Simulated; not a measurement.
# MoC: equation of state, part 2 of 2

How stiff is MoC, and at what volume does the pressure vanish? The cell is scaled evenly, atoms carried along, and solved with LAPW, PAW and all-electron datasets made for the crystal.

DFT PBE; a cell built from a prototype (rocksalt type), not taken from measurement. «Crystal datasets» are all-electron PAW datasets made for this crystal. Earlier steps stand in the parts before.

**7. Volume × 1.02, LAPW**

input.yaml reads:

```yaml
crystal:
  lattice:
    - [0.0, 2.1983962634, 2.1983962634]
    - [2.1983962634, 0.0, 2.1983962634]
    - [2.1983962634, 2.1983962634, 0.0]
  atoms:
    - { symbol: Mo, position: [0.0, 0.0, 0.0] }
    - { symbol: C, position: [0.5, 0.5, 0.5] }
kpoints:
  mp_grid: { grid: [16, 16, 16] }
scf:
  occupations: { method: fermi_dirac, width: 0.08 }
hamiltonian:
  xc: pbe
  pseudopotentials: { kind: all_electron, lapw: { basis_error: 0.00025 } }
output:
  forces: true
  stress: true
  eigenvalues: true
```

The log of the run (excerpt; [...] marks lines left out):

```text
LAPW: plane waves up to 9.625 Å⁻¹, error target 2.5e-4 eV per atom; small_component_spin mean_spin; C in spheres of 0.963 Å, 6 of its electrons in bands, Dirac shells []; Mo in spheres of 1.236 Å, 32 of its electrons in bands, Dirac shells []
[...]
Pseudopotentials: kind: all_electron
Pseudopotential: Mo, LAPW, valence charge 32, Koelling and Harmon's equation, gaussian nucleus
Pseudopotential: C, LAPW, valence charge 6, Koelling and Harmon's equation, gaussian nucleus
Functional definition: PBE
[...]
Crystal: 2 atoms, lattice volume = 21.249 Å³
Basis set: ecut = 352.95270313911607 eV, 331 PW (Γ), exchange–correlation at level 2
Bands: 23, of which v1, the nominal top of the filled ones, is band 19 counted from 1 (18 counted from 0)
Symmetry: 48 space group operations
Space group: Fm-3m (ITA 225), of the structure as read, at distance tolerance 2.8e-5 Å
k-points: 145 of 4096
[...]
SCF iter   1: F=—  HF=-111218.009549 eV  |F-HF|=—  |Δ(HF+E_count)|=         —  Δρ=1.87e-1  dr2=9.34e0  ethr=2.46e-2  ⟨swp⟩=2.0  Hψ=38586  notcnv=0
[...]
the basis was enlarged: its passes take 273.6 KiB over the memory plan, 1 of 1 planned eigensolver slots
[...]
SCF iter  11: F=-111214.381869 eV  HF=-111214.381869 eV  |F-HF|=2.53e-9  |Δ(HF+E_count)|=   3.25e-8  Δρ=2.80e-6  dr2=2.21e-9  ethr=2.65e-10  ⟨swp⟩=2.0  Hψ=10997  notcnv=0
[...]
SCF converged after 11 iterations
Free energy (F): -111214.381869 eV
[...]
E sigma→0 (E₀):  -111214.368370 eV
Entropy (-TS):   -0.026998 eV (-13.499 meV/atom)
Fermi energy:    21.646328 eV
[...]
--- Forces (eV/Å), atoms counted from 1 ---
  atom   1  Mo    -0.00000000    -0.00000000    -0.00000000
  atom   2  C      0.00000000    -0.00000000    -0.00000000
[...]
--- Stress (GPa, compression-positive) ---
       -6.379212       0.000000      -0.000000
        0.000000      -6.379212       0.000000
       -0.000000       0.000000      -6.379212
  P = ⅓ Tr σ = -6.3792 GPa (-63.792 kbar)
--- Band table (eV; the first three rows and the last of 145) ---
[...]
```

Run time: 41 s. Hardware: 1 thread, shared host.

Result: pressure -6.38 GPa; no gap.

**8. Volume × 1.02, PAW**

input.yaml, as its differences from that of step 7:

```diff
@@ -14,3 +14,3 @@
   xc: pbe
-  pseudopotentials: { kind: all_electron, lapw: { basis_error: 0.00025 } }
+  pseudopotentials: { kind: paw }
 output:
@@ -19 +19,2 @@
   eigenvalues: true
+  efg: { contact_densities: true }
```

The log of the run (excerpt; [...] marks lines left out):

```text
Mo: output.efg is read without spin–orbit coupling, which moves field gradients at and beside such atoms by some per cent and up to a factor of two; PAW files take it under magnetization.noncollinear and magnetization.spin_orbit
[...]
[... 4 set-up lines as earlier in the session ...]
[...]
Crystal: 2 atoms, lattice volume = 21.249 Å³
Basis set: ecut = 420 eV, 411 PW (Γ), exchange–correlation on 48×48×48 points (8 copies of the dense FFT grid, shifted against one another)
Bands: 13, of which v1, the nominal top of the filled ones, is band 9 counted from 1 (8 counted from 0)
[... 2 set-up lines as earlier in the session ...]
k-points: 145 of 4096
[...]
  atom   1  Mo    -0.00000000     0.00000000    -0.00000000
  atom   2  C      0.00000000    -0.00000000     0.00000000
[...]
--- Stress (GPa, compression-positive) ---
       -6.315967      -0.000000      -0.000000
        0.000000      -6.315967       0.000000
        0.000000       0.000000      -6.315967
  P = ⅓ Tr σ = -6.3160 GPa (-63.160 kbar)
--- PAW observables at the nuclei: V_zz in 10²¹ V/m², potentials from the cell's mean, atoms counted from 1 ---
  atom   1  Mo V_zz =    +0.000000   η = 0.0000   by run symmetry: forbidden
            electrostatic potential = -6360.037178 V   contact ρ = 595251.160574 e/Å³
  atom   2  C  V_zz =    -0.000000   η = 0.0000   by run symmetry: forbidden
            electrostatic potential = -426.783407 V   contact ρ = 869.200951 e/Å³
--- Band table (eV; the first three rows and the last of 145) ---
  k-point 0: bands = ["-42.2849", "-16.0925", "-16.0925", "-16.0925", "5.6248", "17.4166", "17.4166", "17.4166", "18.8394", "18.8394", "19.3221", "19.3221", "19.3221", "27.6210", "30.2225", "41.3291", "41.3291"]
[...]
```

Wall time 4.2 s (1 thread, shared host).

Result: pressure -6.32 GPa; no gap.

**9. Volume × 1.04, LAPW**

input.yaml reads:

```yaml
crystal:
  lattice:
    - [0.0, 2.2126719639, 2.2126719639]
    - [2.2126719639, 0.0, 2.2126719639]
    - [2.2126719639, 2.2126719639, 0.0]
  atoms:
    - { symbol: Mo, position: [0.0, 0.0, 0.0] }
    - { symbol: C, position: [0.5, 0.5, 0.5] }
kpoints:
  mp_grid: { grid: [16, 16, 16] }
scf:
  occupations: { method: fermi_dirac, width: 0.08 }
hamiltonian:
  xc: pbe
  pseudopotentials: { kind: all_electron, lapw: { basis_error: 0.00025 } }
output:
  forces: true
  stress: true
  eigenvalues: true
```

The log of the run (excerpt; [...] marks lines left out):

```text
LAPW: plane waves up to 9.565 Å⁻¹, error target 2.5e-4 eV per atom; small_component_spin mean_spin; C in spheres of 0.969 Å, 6 of its electrons in bands, Dirac shells []; Mo in spheres of 1.244 Å, 32 of its electrons in bands, Dirac shells []
[...]
[... 4 set-up lines as earlier in the session ...]
[...]
Crystal: 2 atoms, lattice volume = 21.666 Å³
Basis set: ecut = 348.58858821341005 eV, 331 PW (Γ), exchange–correlation at level 2
Bands: 23, of which v1, the nominal top of the filled ones, is band 19 counted from 1 (18 counted from 0)
[... 2 set-up lines as earlier in the session ...]
k-points: 145 of 4096
[...]
SCF iter   1: F=—  HF=-111217.987720 eV  |F-HF|=—  |Δ(HF+E_count)|=         —  Δρ=1.84e-1  dr2=9.37e0  ethr=2.47e-2  ⟨swp⟩=2.0  Hψ=38318  notcnv=0
[...]
the basis was enlarged: its passes take 273.6 KiB over the memory plan, 1 of 1 planned eigensolver slots
[...]
SCF iter  10: F=-111214.357776 eV  HF=-111214.357776 eV  |F-HF|=5.19e-8  |Δ(HF+E_count)|=   2.69e-7  Δρ=1.13e-5  dr2=3.72e-8  ethr=2.53e-9  ⟨swp⟩=2.0  Hψ=10999  notcnv=0
[...]
SCF converged after 10 iterations
Free energy (F): -111214.357776 eV
[...]
E sigma→0 (E₀):  -111214.343880 eV
Entropy (-TS):   -0.027792 eV (-13.896 meV/atom)
Fermi energy:    21.160565 eV
[...]
--- Forces (eV/Å), atoms counted from 1 ---
  atom   1  Mo    -0.00000000     0.00000000     0.00000000
  atom   2  C      0.00000000    -0.00000000    -0.00000000
[...]
--- Stress (GPa, compression-positive) ---
      -12.045190      -0.000000      -0.000000
       -0.000000     -12.045190       0.000000
       -0.000000       0.000000     -12.045190
  P = ⅓ Tr σ = -12.0452 GPa (-120.452 kbar)
--- Band table (eV; the first three rows and the last of 145) ---
[...]
```

It took 38 s on 1 thread, shared host.

Read from it: pressure -12.05 GPa; no gap.

**10. Volume × 1.04, PAW**

input.yaml, as its differences from that of step 9:

```diff
@@ -14,3 +14,3 @@
   xc: pbe
-  pseudopotentials: { kind: all_electron, lapw: { basis_error: 0.00025 } }
+  pseudopotentials: { kind: paw }
 output:
@@ -19 +19,2 @@
   eigenvalues: true
+  efg: { contact_densities: true }
```

The log of the run (excerpt; [...] marks lines left out):

```text
Mo: output.efg is read without spin–orbit coupling, which moves field gradients at and beside such atoms by some per cent and up to a factor of two; PAW files take it under magnetization.noncollinear and magnetization.spin_orbit
[...]
[... 4 set-up lines as earlier in the session ...]
[...]
Crystal: 2 atoms, lattice volume = 21.666 Å³
Basis set: ecut = 420 eV, 411 PW (Γ), exchange–correlation on 48×48×48 points (8 copies of the dense FFT grid, shifted against one another)
Bands: 13, of which v1, the nominal top of the filled ones, is band 9 counted from 1 (8 counted from 0)
[... 2 set-up lines as earlier in the session ...]
k-points: 145 of 4096
[...]
  atom   1  Mo    -0.00000000     0.00000000    -0.00000000
  atom   2  C      0.00000000    -0.00000000     0.00000000
[...]
--- Stress (GPa, compression-positive) ---
      -11.988873      -0.000000       0.000000
       -0.000000     -11.988873      -0.000000
       -0.000000       0.000000     -11.988873
  P = ⅓ Tr σ = -11.9889 GPa (-119.889 kbar)
--- PAW observables at the nuclei: V_zz in 10²¹ V/m², potentials from the cell's mean, atoms counted from 1 ---
  atom   1  Mo V_zz =    -0.000000   η = 0.0000   by run symmetry: forbidden
            electrostatic potential = -6359.499081 V   contact ρ = 595250.256122 e/Å³
  atom   2  C  V_zz =    +0.000000   η = 0.0000   by run symmetry: forbidden
            electrostatic potential = -426.253759 V   contact ρ = 869.212410 e/Å³
--- Band table (eV; the first three rows and the last of 145) ---
  k-point 0: bands = ["-42.7288", "-16.5466", "-16.5466", "-16.5466", "5.3143", "17.0349", "17.0349", "17.0349", "18.4127", "18.4127", "18.9076", "18.9076", "18.9076", "26.9562", "29.7976", "40.5826", "40.5826"]
[...]
```

It took 4.2 s on 1 thread, shared host.

Read from it: pressure -11.99 GPa; no gap.

**11. Volume × 1.04, crystal datasets**

input.yaml, as its differences from that of step 10:

```diff
@@ -14,3 +14,3 @@
   xc: pbe
-  pseudopotentials: { kind: paw }
+  pseudopotentials: { kind: all_electron, datasets: crystal }
 output:
```

The log of the run (excerpt; [...] marks lines left out):

```text
[...]
band count auto-derived: 15 (N_el = 18.0; filled up to band 9; 13 by the electrons, moments and atoms)
Mo: output.efg is read without spin–orbit coupling, which moves field gradients at and beside such atoms by some per cent and up to a factor of two; PAW files take it under magnetization.noncollinear and magnetization.spin_orbit
[...]
[... 1 set-up line as earlier in the session ...]
Pseudopotential: Mo, paw, valence charge 14, recommended cutoff 340 eV (normal), Koelling and Harmon's equation, gaussian nucleus
Pseudopotential: C, paw, valence charge 4, recommended cutoff 340 eV (normal), Koelling and Harmon's equation, gaussian nucleus
[... 1 set-up line as earlier in the session ...]
[...]
Crystal: 2 atoms, lattice volume = 21.666 Å³
Basis set: ecut = 340 eV, 331 PW (Γ), exchange–correlation on 40×40×40 points (8 copies of the dense FFT grid, shifted against one another)
[...]
--- Forces (eV/Å), atoms counted from 1 ---
  atom   1  Mo    -0.00000000     0.00000000    -0.00000000
  atom   2  C      0.00000000    -0.00000000     0.00000000
[...]
--- Stress (GPa, compression-positive) ---
      -12.048313      -0.000000      -0.000000
        0.000000     -12.048313       0.000000
       -0.000000       0.000000     -12.048313
  P = ⅓ Tr σ = -12.0483 GPa (-120.483 kbar)
--- PAW observables at the nuclei: V_zz in 10²¹ V/m², potentials from the cell's mean, atoms counted from 1 ---
  atom   1  Mo V_zz =    +0.000000   η = 0.0000   by run symmetry: forbidden
            electrostatic potential = -6359.617426 V   contact ρ = 595304.382290 e/Å³
  atom   2  C  V_zz =    +0.000000   η = 0.0000   by run symmetry: forbidden
            electrostatic potential = -426.294978 V   contact ρ = 869.362285 e/Å³
--- Band table (eV; the first three rows and the last of 145) ---
  k-point 0: bands = ["-40.9593", "-14.7754", "-14.7754", "-14.7754", "7.0870", "18.8043", "18.8043", "18.8043", "20.1806", "20.1806", "20.6729", "20.6729", "20.6729", "28.7469"]
[...]
```

It took 12 s on 1 thread, shared host.

Result: pressure -12.05 GPa; no gap.

**12. All volumes together**

The rows at scale 1 come from earlier runs of the unscaled cell with the same settings.

```
          method  volume (Å³/atom)  F above the lowest (meV/atom)  pressure (GPa)
            LAPW            10.000                           18.4           14.78
            LAPW            10.208                            4.4            6.96
            LAPW            10.416                            0.0           -0.07
            LAPW            10.625                            4.3           -6.38
            LAPW            10.833                           16.3          -12.05
             PAW            10.000                           18.6           14.85
             PAW            10.208                            4.5            7.03
             PAW            10.416                            0.0            0.00
             PAW            10.625                            4.2           -6.32
             PAW            10.833                           16.2          -11.99
crystal datasets            10.000                              –           14.78
crystal datasets            10.416                              –           -0.07
crystal datasets            10.833                              –          -12.05
```

**13. What came out**

This closing draws on all 2 parts.

```
                      quantity           value
     equilibrium volume (LAPW)  10.414 Å³/atom
           bulk modulus (LAPW)         333 GPa
its pressure derivative (LAPW)             4.4
      equilibrium volume (PAW)  10.416 Å³/atom
            bulk modulus (PAW)         333 GPa
 its pressure derivative (PAW)             4.4
```

**Reading.** A third-order Birch-Murnaghan fit to the LAPW pressures puts zero pressure at 10.41 Å³/atom, less than 0.1 % from the given cell, with a bulk modulus of 333 GPa. PAW's volume lies +0.02 % and its modulus less than 0.1 % from LAPW's. No thermal or zero-point expansion is included.
